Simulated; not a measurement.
## VMoSe4: competing structures

Method: DFT PBE, scalar-relativistic, plane waves, PAW. Settings: cutoff 420 eV, Γ-centred meshes spaced at most about 0.3 Å⁻¹, and about 0.25 Å⁻¹ or finer for metals (2π included), Gaussian smearing. Spin is collinear in cells that carry moments; the others ran without spin or lost their moments.

Formation energies are uncorrected and refer to the elements' standard structures at the same level.

Temperature and zero-point effects are left out. Only the structures computed here compete, so a lower one can exist. For metals, differences of a few meV/atom aren't resolved. No dispersion correction is applied, so the spacing and binding between layers, chains or molecules are poorly described (P-6m2 at 23.4 Å³/atom, P-6m2 at 24.2 Å³/atom, P-6m2 at 25.4 Å³/atom, P2/m, P-3m1), and this can change margins and order among such cells. Kohn–Sham gaps at this level usually fall short of measured ones. In P2/m, P-3m1 an odd number of electrons in the primitive cell allows no gap without spin; a larger cell or a magnetic state could open one. No Hubbard U is applied to the 3d shell of V. The reference form of Se is held partly by dispersion forces, which this level lacks. The magnetic state reached may not be the lowest.

Invented guesses were relaxed alike, and ends that match in structure, energy and magnetic state were merged. ΔE counts from the first row. Coordination counts Se atoms around Mo and V (those within 1.25 times the shortest such distance or 1.15 times the sum of covalent radii, 1.27 where that leaves under three). The ends were matched against large subsets of the Crystallography Open Database and the Materials Project, so a missing match doesn't prove that a structure is unreported.

| # | reached from | type and space group | atoms | Å³/atom | coordination | ΔE (meV/atom) | gap on mesh (eV) | moments | in databases |
| --- | --- | --- | --- | --- | --- | --- | --- | --- | --- |
| 1 | V and Mo ordered on 2H molybdenite sites | P-6m2 (No. 187) | 6 | 23.4 | V 6, Mo 6 | 0 | 0.00 | parallel, 0.9 μB | no match |
| 2 | V/Mo ordered on a cell of MoSe2 | P-6m2 (No. 187) | 6 | 24.2 | V 6, Mo 6 | 0 | 0.12 | parallel, 0.9 μB | no match |
| 3 | V/Mo ordered on a cell of MoSe2 | P-6m2 (No. 187) | 6 | 25.4 | V 6, Mo 6 | 1 | 0.15 | parallel, 0.9 μB | no match |
| 4 | V and Mo ordered on cadmium iodide sites | P2/m (No. 10) | 6 | 23.3 | V 6, Mo 6 | 124 | 0.00 | none | no match |
| 5 | V and Mo ordered on cadmium iodide sites | P-3m1 (No. 164) | 6 | 22.5 | V 6, Mo 6 | 128 | 0.00 | none | no match |

The first two are tied within the noise. The first: Space group P-6m2 (No. 187), hexagonal, a = 3.330 Å, c = 14.600 Å. V has 6 Se at 2.50 Å; Mo is surrounded by 6 Se at 2.54 Å; Se on its first site has 3 Mo at 2.54 Å; Se on its second site has 3 V at 2.50 Å. Its energy over the elements is −0.70 eV/atom. A negative formation energy is needed for stability but isn't enough: competing phases decide. An observed structure of this formula, if there is one, may be missing.

```cif
data_structure
_symmetry_space_group_name_H-M 'P 1'
_symmetry_Int_Tables_number 1
_cell_length_a 3.3296
_cell_length_b 3.3296
_cell_length_c 14.6003
_cell_angle_alpha 90.000
_cell_angle_beta 90.000
_cell_angle_gamma 120.000
_cell_volume 140.18
loop_
_atom_site_label
_atom_site_type_symbol
_atom_site_fract_x
_atom_site_fract_y
_atom_site_fract_z
_atom_site_occupancy
V1 V 0.00000 0.00000 0.00000 1
Mo1 Mo 0.33333 0.66667 0.50000 1
Se1 Se 0.00000 0.00000 0.61410 1
Se2 Se 0.33333 0.66667 0.10962 1
Se3 Se 0.00000 0.00000 0.38590 1
Se4 Se 0.33333 0.66667 0.89038 1
```

The second: Space group P-6m2 (No. 187), hexagonal, a = 3.330 Å, c = 15.098 Å. V has 6 Se at 2.50 Å; around Mo lie 6 Se at 2.54 Å; Se on its first site is surrounded by 3 Mo at 2.54 Å; Se on its second site is surrounded by 3 V at 2.50 Å. Counting Se atoms around Mo and V, the first and the second both have V 6, Mo 6. Cells relaxed within their symmetry can be saddle points. Some structure types and database cells were kept out of the candidates from the start, so a known form may be missing.
